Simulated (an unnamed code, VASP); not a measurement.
# Co in VASP and in the unnamed code

```xyz
1
Lattice="2.2999 0.0000 0.0000 0.0000 2.2999 0.0000 0.0000 0.0000 2.2999" Properties=species:S:1:pos:R:3 pbc="T T T"
Co    0.0000    0.0000    0.0000
```

Alike in both runs: functional revPBE; k mesh 14 × 14 × 14; occupations fermi-dirac, width 0.1 eV; no spin polarisation.

The unnamed code relaxed the structure, and its values are those at the end. VASP's run is a single point on that final structure, the one shown.

|  | VASP | unnamed code |
| --- | --- | --- |
| version | VASP 6.6.1 | unnamed code |
| potentials or method | VASP PAW PBE potentials, release 64 (Co) | plane waves (420 eV) with PAW, scalar-relativistic |
| plane-wave cutoff (eV) | 520 | 420 |
| valence electrons in the cell | 9 | 17 |

The unnamed code gave:

* pressure (GPa): 0.0

Task: What did VASP give for the same quantities?

Result: Pressure (GPa): -0.7.

With one functional, cell and mesh, what is left measures potentials, basis and numerics. The two sets of potentials don't hold the same shells in valence.

Caveats: the PAW data sets were made with another functional, which shifts forces and pressure a little (VASP); the run has no spin polarisation. Spin polarisation is off, so any magnetic state and its effect on volume and gap are missing.

Time and hardware:

|  | VASP | unnamed code |
| --- | --- | --- |
| wall time | not given | 6.4 s |
| run on | 1 core | 2 threads |
| processor | Intel Xeon 6975P-C (Granite Rapids) | Arm Neoverse N1 |
| launch command | `mpirun -np 1 vasp_std > vasp.out` | not recorded |

Each time is that of a single run on a host shared with other jobs, which can slow it. The unnamed code's time covers its whole relaxation, of 6 steps. The unnamed code was a development build.
